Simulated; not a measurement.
A plane-wave DFT run (scalar-relativistic PAW potentials unless the input names others): input and command.

```yaml
crystal:
  lattice:
    - [-2.8666914169, 2.9685311005, 3.2404497779]
    - [2.8666914169, -2.9685311005, 3.2404497779]
    - [2.8666914169, 2.9685311005, -3.2404497779]
  atoms:
    - { symbol: ca, position: [0.0, 0.0, 0.0] }
    - { symbol: Bi, position: [0.2634155077, 0.7634155077, 0.5] }
    - { symbol: Bi, position: [0.7365844923, 0.2365844923, 0.5] }
basis:
  ecutwfc: 420
kpoints:
  mp_grid: { grid: [12, 12, 12] }
hamiltonian:
  xc: pbe
scf:
  occupations: { method: gaussian, width: 0.1 }
  max_iter: 80
output:
  forces: true
  eigenvalues: true
  stress: true
```

```bash
dft run input.yaml --threads 1 --pin off --max-ram 2560MiB --backend cpu --events-out ev --progress --plain --runs-dir out
```

**Question.** What will the program do with this input?

**Answer.** The program refuses it, because of an unknown element (crystal.atoms[0].symbol: "Ca" → "ca"). With the sound run's settings it is accepted.

Abridged log:
```
Error: YAML parse error: error: line 7 column 17: `ca` is not an element symbol (H … Og, case-exact)
 --> <input>:7:17
  |
5 |     - [2.8666914169, 2.9685311005, -3.2404497779]
6 |   atoms:
7 |     - { symbol: ca, position: [0.0, 0.0, 0.0] }
  |                 ^ `ca` is not an element symbol (H … Og, case-exact)
8 |     - { symbol: Bi, position: [0.2634155077, 0.7634155077, 0.5] }
9 |     - { symbol: Bi, position: [0.7365844923, 0.2365844923, 0.5] }
  |
```